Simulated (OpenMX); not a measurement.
# B (Pmmn) in OpenMX: further runs

One crystal, B, is run at these levels: PBE, PBE+D3, PBE+D3(BJ), PBE+D4; tasks: single point.

All numbers are computed with OpenMX 3.8.5; they aren't measurements. Logs are shortened: lines on timing, memory, paths and dates and some standing lists are left out, and cuts for length are marked.

### Step 1. Starting point

Symmetry: Pmmn, No. 59, orthorhombic system. The conventional cell has a = 1.625 Å, b = 2.866 Å, c = 3.914 Å, α = 90.00°, β = 90.00°, γ = 90.00°. Around B (site symmetry mm2) lie 6 B at 1.62 to 1.86 Å.

The cell was built by a generator and needn't be a form met in nature.

### Step 2. Single point, PBE

File run.py:

```python
from ase.io import read
from ase.calculators.openmx import OpenMX

atoms = read('POSCAR')

def calculator():
    omx = OpenMX(
        label='B',
        command='openmx',
        nohup=True,
        xc='GGA-PBE',
        kpts=(11, 7, 5),
        system_currentdirectory='./',
        data_path='./DFT_DATA13',
        level_of_fileout=1,
        definition_of_atomic_species=[['B', 'B7.0-s2p2d1', 'B_PBE13']],
        atoms_speciesandcoordinates_unit='Ang',
        atoms_speciesandcoordinates=[['1', 'B', '0', '0', '0', 1.5, 1.5], ['2', 'B', '0', '0', '0', 1.5, 1.5]],
        scf_spinpolarization='off',
        scf_electronictemperature=580.226,
        scf_energycutoff=300.0,
        scf_maxiter=100,
        scf_eigenvaluesolver='band',
        scf_mixing_type='rmm-diisk',
        scf_init_mixing_weight=0.05,
        scf_min_mixing_weight=0.001,
        scf_max_mixing_weight=0.3,
        scf_mixing_history=25,
        scf_mixing_startpulay=8,
        scf_criterion=1e-08,
    )
    return omx

atoms.calc = calculator()
print('stress_eV_A3', atoms.get_stress().round(8).tolist())
print('forces_eV_A', atoms.get_forces().round(6).tolist())
print('energy_eV', round(atoms.get_potential_energy(), 6))
```

File POSCAR:

```
B
1.0
    1.6245600000      0.0000000000      0.0000000000
    0.0000000000      2.8661500000      0.0000000000
    0.0000000000      0.0000000000      3.9144000000
B
2
Direct
    0.0000000000      0.5000000000      0.6092600000
    0.5000000000      0.0000000000      0.3907400000
```

Potentials or basis: OpenMX 2013 PBE set, B7.0-s2p2d1, grid cutoff 300 Ry.

On the command line:

```sh
$ python run.py > run.log
```

The log of the run:

```text
Required cutoff energy (Ryd) for 3D-grids = 300.0000
      Used cutoff energy (Ryd) for 3D-grids = 268.0838, 302.7936, 288.5969
  Num. of grids of a-, b-, and c-axes = 16, 30, 40

  Num.Grid1.    16
  Num.Grid2.    30
  Num.Grid3.    40

  Cell_Volume =    122.997527505349 (Bohr^3)
  GridVol     =      0.006406121224 (Bohr^3)
  Cell vectors (bohr) of the grid cell (gtv)
    gtv_a =  0.191873328250,  0.000000000000,  0.000000000000
    gtv_b =  0.000000000000,  0.180541271406,  0.000000000000
    gtv_c =  0.000000000000,  0.000000000000,  0.184928585242
    |gtv_a| =  0.191873328250
    |gtv_b| =  0.180541271406
    |gtv_c| =  0.184928585242

***********************************************************

***********************************************************
                  SCF history at MD= 1
***********************************************************

   SCF=   1  NormRD=  1.000000000000  Uele= -3.411068697589
   SCF=   2  NormRD=  0.882142786377  Uele= -3.390429410838
   SCF=   3  NormRD=  0.675093812365  Uele= -3.334703212642
   SCF=   4  NormRD=  0.465626586170  Uele= -3.278006513215
   SCF=   5  NormRD=  0.321836326112  Uele= -3.238980232649
   SCF=   6  NormRD=  0.223109005190  Uele= -3.212121628403
   SCF=   7  NormRD=  0.155218543714  Uele= -3.193611072447
   SCF=   8  NormRD=  0.108414235686  Uele= -3.180822420424
   SCF=   9  NormRD=  0.008054976309  Uele= -3.152009834560
   SCF=  10  NormRD=  0.001018243793  Uele= -3.150957937406
   SCF=  11  NormRD=  0.000067421350  Uele= -3.151079171301
   SCF=  12  NormRD=  0.000011076921  Uele= -3.151076070401
   SCF=  13  NormRD=  0.000001193405  Uele= -3.151076382301
   SCF=  14  NormRD=  0.000000042063  Uele= -3.151076304065
   SCF=  15  NormRD=  0.000000002474  Uele= -3.151076303377

***********************************************************
        Total energy (Hartree) at MD = 1
***********************************************************

  Uele.         -3.151076303377

  Ukin.          4.099530481236
  UH0.        -173.251915099476
  UH1.           0.022981893189
  Una.          -5.027198217994
  Unl.           0.364711670528
  Uxc0.         -1.190465902751
  Uxc1.         -1.190465902751
  Ucore.       170.373810556498
  Uhub.          0.000000000000
  Ucs.           0.000000000000
  Uzs.           0.000000000000
  Uzo.           0.000000000000
  Uef.           0.000000000000
  UvdW           0.000000000000
  Utot.         -5.799010521519

  Note:
[... 19 lines left out ...]
  (see also PRB 72, 045121(2005) for the energy contributions)

  Chemical potential (Hartree)      -0.252185732444

***********************************************************
           Eigenvalues (Hartree) of SCF KS-eq.
***********************************************************

   Chemical Potential (Hatree) =  -0.25218573244405
   Number of States            =   6.00000000000005
   Eigenvalues
              Up-spin           Down-spin

   kloop=0
   k1=  -0.45454 k2=  -0.42857 k3=  -0.40000

    1   -0.50698022117369  -0.50698022117369
    2   -0.47977837000159  -0.47977837000159
    3   -0.14492189766808  -0.14492189766808
    4   -0.10416629254806  -0.10416629254806
    5   -0.02627946694292  -0.02627946694292
    6    0.01803130515355   0.01803130515355
    7    0.08356058205329   0.08356058205329
    8    0.12829771063305   0.12829771063305
    9    0.55310772599105   0.55310772599105
   10    0.62726273410885   0.62726273410885
   [... 16 higher levels ...]

   kloop=1
   k1=  -0.45454 k2=  -0.42857 k3=  -0.20000

    1   -0.50868858189225  -0.50868858189225
    2   -0.48093717591503  -0.48093717591503
    3   -0.14297115781190  -0.14297115781190
    4   -0.10361945082445  -0.10361945082445
    5   -0.00954224503692  -0.00954224503692
    6    0.02756562110562   0.02756562110562
    7    0.09292841504833   0.09292841504833
    8    0.13362514576298   0.13362514576298
    9    0.47949238306921   0.47949238306921
   10    0.55687316469639   0.55687316469639
   [... 16 higher levels ...]

   [... 190 further k-points ...]

   kloop=192
   k1=   0.00000 k2=  -0.00000 k3=   0.00000

    1   -0.85078048909860  -0.85078048909860
    2   -0.47286590140244  -0.47286590140244
    3   -0.45362787498735  -0.45362787498735
    4   -0.34425670526908  -0.34425670526908
    5   -0.14869503924358  -0.14869503924358
    6    0.04816165069492   0.04816165069492
    7    0.20528423256064   0.20528423256064
    8    0.48310480828907   0.48310480828907
    9    0.49484837738966   0.49484837738966
   10    0.56901268739049   0.56901268739049
   [... 16 higher levels ...]

***********************************************************
                   Mulliken populations
***********************************************************

  Total spin moment (muB)   0.000000000

                    Up spin      Down spin     Sum           Diff
      1    B      1.500000000  1.500000000   3.000000000   0.000000000
      2    B      1.500000000  1.500000000   3.000000000   0.000000000

 Sum of MulP: up   =     3.00000 down          =     3.00000
              total=     6.00000 ideal(neutral)=     6.00000

  Decomposed Mulliken populations

    1    B          Up spin      Down spin     Sum           Diff
            multiple
  s           0    0.440959500  0.440959500   0.881919000   0.000000000
   sum over m      0.440959500  0.440959500   0.881919000   0.000000000
  s           1    0.001145124  0.001145124   0.002290248   0.000000000
   sum over m      0.001145124  0.001145124   0.002290248   0.000000000
   sum over m+mul  0.442104624  0.442104624   0.884209248   0.000000000
  px          0    0.294397289  0.294397289   0.588794578   0.000000000
  py          0    0.312909638  0.312909638   0.625819277   0.000000000
  pz          0    0.359502821  0.359502821   0.719005641   0.000000000
   sum over m      0.966809748  0.966809748   1.933619496   0.000000000
  px          1    0.008825208  0.008825208   0.017650415   0.000000000
  py          1    0.009594743  0.009594743   0.019189486   0.000000000
  pz          1   -0.011590320 -0.011590320  -0.023180641   0.000000000
   sum over m      0.006829630  0.006829630   0.013659260   0.000000000
   sum over m+mul  0.973639378  0.973639378   1.947278756   0.000000000
  d3z^2-r^2   0    0.011998577  0.011998577   0.023997155   0.000000000
  dx^2-y^2    0    0.017291215  0.017291215   0.034582430   0.000000000
  dxy         0    0.021674525  0.021674525   0.043349050   0.000000000
  dxz         0    0.016947342  0.016947342   0.033894683   0.000000000
  dyz         0    0.016344339  0.016344339   0.032688678   0.000000000
   sum over m      0.084255998  0.084255998   0.168511995   0.000000000
   sum over m+mul  0.084255998  0.084255998   0.168511995   0.000000000

    2    B          Up spin      Down spin     Sum           Diff
            multiple
  s           0    0.440959500  0.440959500   0.881919000   0.000000000
   sum over m      0.440959500  0.440959500   0.881919000   0.000000000
  s           1    0.001145124  0.001145124   0.002290248   0.000000000
   sum over m      0.001145124  0.001145124   0.002290248   0.000000000
   sum over m+mul  0.442104624  0.442104624   0.884209248   0.000000000
  px          0    0.294397289  0.294397289   0.588794578   0.000000000
  py          0    0.312909638  0.312909638   0.625819277   0.000000000
  pz          0    0.359502821  0.359502821   0.719005641   0.000000000
   sum over m      0.966809748  0.966809748   1.933619496   0.000000000
  px          1    0.008825208  0.008825208   0.017650415   0.000000000
  py          1    0.009594743  0.009594743   0.019189486   0.000000000
  pz          1   -0.011590320 -0.011590320  -0.023180641   0.000000000
   sum over m      0.006829630  0.006829630   0.013659260   0.000000000
   sum over m+mul  0.973639378  0.973639378   1.947278756   0.000000000
  d3z^2-r^2   0    0.011998577  0.011998577   0.023997155   0.000000000
  dx^2-y^2    0    0.017291215  0.017291215   0.034582430   0.000000000
  dxy         0    0.021674525  0.021674525   0.043349050   0.000000000
  dxz         0    0.016947342  0.016947342   0.033894683   0.000000000
  dyz         0    0.016344339  0.016344339   0.032688678   0.000000000
   sum over m      0.084255998  0.084255998   0.168511995   0.000000000
   sum over m+mul  0.084255998  0.084255998   0.168511995   0.000000000

***********************************************************
       xyz-coordinates (Ang) and forces (Hartree/Bohr)
***********************************************************

<coordinates.forces
  2
    1     B     0.00000   1.43308   2.38489   0.000000000446  0.000000000623  0.001861780997
    2     B     0.81228   0.00000   1.52951  -0.000000000446 -0.000000000623 -0.001861780998
coordinates.forces>

***********************************************************
       Fractional coordinates of the final structure
***********************************************************

     1      B     0.00000000000000   0.50000000000000   0.60926000000000
     2      B     0.50000000000000   0.00000000000000   0.39074000000000
```

It took 66 s on 1 thread of Arm Neoverse V2, shared host; peak memory 0.46 GiB.

Results:

```
Free energy            : -157.8043 eV
Pressure               : 0.0 GPa
Largest force          : 0.096 eV/Å
Band gap on the k mesh : none (metal or under the smearing width)
```

Forces on the atoms (eV/Å):
```
B    0.000  0.000  0.096
B    0.000  0.000 -0.096
```

Levels at points of the mesh, in eV from the Fermi level:
```tsv
k point	band 1	band 2	band 3	band 4	band 5	band 6
(0.00, 0.00, 0.00)	-16.29	-6.00	-5.48	-2.51	2.82	8.17
```

Caveat: this functional lacks dispersion, which binds the layers, so the pressure and a relaxed spacing across them are unreliable; the basis of atomic orbitals isn't converged, which shifts pressures, moduli and gaps.

### Step 3. Single point, PBE+D3

run.py, as its differences from that of step 2:

```diff
@@ -2,2 +2,4 @@
 from ase.calculators.openmx import OpenMX
+from ase.calculators.mixing import SumCalculator
+from dftd3.ase import DFTD3
 
@@ -31,3 +33,3 @@
     )
-    return omx
+    return SumCalculator([omx, DFTD3(method='pbe', damping='d3zero')])
 
@@ -37 +39,2 @@
 print('energy_eV', round(atoms.get_potential_energy(), 6))
+print('dispersion_eV', round(atoms.calc.mixer.calcs[1].get_potential_energy(atoms), 6))
```

POSCAR is that of step 2.

Potentials or basis: OpenMX 2013 PBE set, B7.0-s2p2d1, grid cutoff 300 Ry.

On the command line:

```sh
$ python run.py > run.log
```

Run time: 67 s. Hardware: 1 thread of Arm Neoverse V2, shared host; peak memory 0.46 GiB.

Results (log left out):

- Free energy: -157.9712 eV
- Pressure: -1.4 GPa
- Largest force: 0.090 eV/Å
- Band gap on the k mesh: none (metal or under the smearing width)
- Dispersion energy per atom: -0.083 eV

Forces on the atoms (eV/Å):
```
B    0.000  0.000  0.090
B    0.000  0.000 -0.090
```

Levels at points of the mesh, in eV from the Fermi level:
```csv
k point,band 1,band 2,band 3,band 4,band 5,band 6,band 7,band 8
"(0.00, 0.00, 0.00)",-16.29,-6.00,-5.48,-2.51,2.82,8.17,12.45,20.01
```

Caveat: the basis of atomic orbitals isn't converged, which shifts pressures, moduli and gaps.

### Step 4. Single point, PBE+D3(BJ)

run.py, as its differences from that of step 3:

```diff
@@ -33,3 +33,3 @@
     )
-    return SumCalculator([omx, DFTD3(method='pbe', damping='d3zero')])
+    return SumCalculator([omx, DFTD3(method='pbe', damping='d3bj')])
```

POSCAR is that of step 3.

On the command line:

```sh
$ python run.py > run.log
```

Run time: 68 s. Hardware: 1 thread of Arm Neoverse V2, shared host; peak memory 0.46 GiB.

Results (log left out):

- Free energy: -158.1225 eV
- Pressure: -2.9 GPa
- Largest force: 0.108 eV/Å
- Band gap on the k mesh: none (metal or under the smearing width)
- Dispersion energy per atom: -0.159 eV

Forces on the atoms (eV/Å):
```
B    0.000  0.000  0.108
B    0.000  0.000 -0.108
```

Levels at points of the mesh, in eV from the Fermi level:
| k point | band 1 | band 2 | band 3 | band 4 | band 5 | band 6 |
| --- | --- | --- | --- | --- | --- | --- |
| (0.00, 0.00, 0.00) | -16.29 | -6.00 | -5.48 | -2.51 | 2.82 | 8.17 |

Caveat: the basis of atomic orbitals isn't converged, which shifts pressures, moduli and gaps.

### Step 5. Single point, PBE+D4

run.py, as its differences from that of step 4:

```diff
@@ -3,3 +3,3 @@
 from ase.calculators.mixing import SumCalculator
-from dftd3.ase import DFTD3
+from dftd4.ase import DFTD4
 
@@ -33,3 +33,3 @@
     )
-    return SumCalculator([omx, DFTD3(method='pbe', damping='d3bj')])
+    return SumCalculator([omx, DFTD4(method='pbe')])
```

POSCAR is that of step 4.

On the command line:

```sh
$ python run.py > run.log
```

Run time: 69 s. Hardware: 1 thread of Arm Neoverse V2, shared host; peak memory 0.46 GiB.

It converged, with:

```
Free energy                : -158.1630 eV
Pressure                   : -3.0 GPa
Largest force              : 0.111 eV/Å
Band gap on the k mesh     : none (metal or under the smearing width)
Dispersion energy per atom : -0.179 eV
```

Forces on the atoms (eV/Å):
```
B    0.000  0.000  0.111
B    0.000  0.000 -0.111
```

Levels at points of the mesh, in eV from the Fermi level:
| k point | band 1 | band 2 | band 3 | band 4 | band 5 | band 6 |
| --- | --- | --- | --- | --- | --- | --- |
| (0.00, 0.00, 0.00) | -16.29 | -6.00 | -5.48 | -2.51 | 2.82 | 8.17 |

Caveat: the basis of atomic orbitals isn't converged, which shifts pressures, moduli and gaps.

### Step 6. Overview

| level | gap on the mesh (eV) | pressure (GPa) | largest force (eV/Å) |
| --- | --- | --- | --- |
| PBE | none | 0.0 | 0.10 |
| PBE+D3 | none | -1.4 | 0.09 |
| PBE+D3(BJ) | none | -2.9 | 0.11 |
| PBE+D4 | none | -3.0 | 0.11 |

Alike in all rows: task single point; potentials or basis OpenMX 2013 PBE set, B7.0-s2p2d1, grid cutoff 300 Ry; no spin polarisation; cell as given; k mesh 11 × 7 × 5; smearing fermi-dirac 0.05 eV.

Caveats: the basis of atomic orbitals isn't converged, which shifts pressures, moduli and gaps; this functional lacks dispersion, which binds the layers, so the pressure and a relaxed spacing across them are unreliable (some runs).

Total energies depend on the potentials used, so only differences within one code and one set of settings carry meaning.
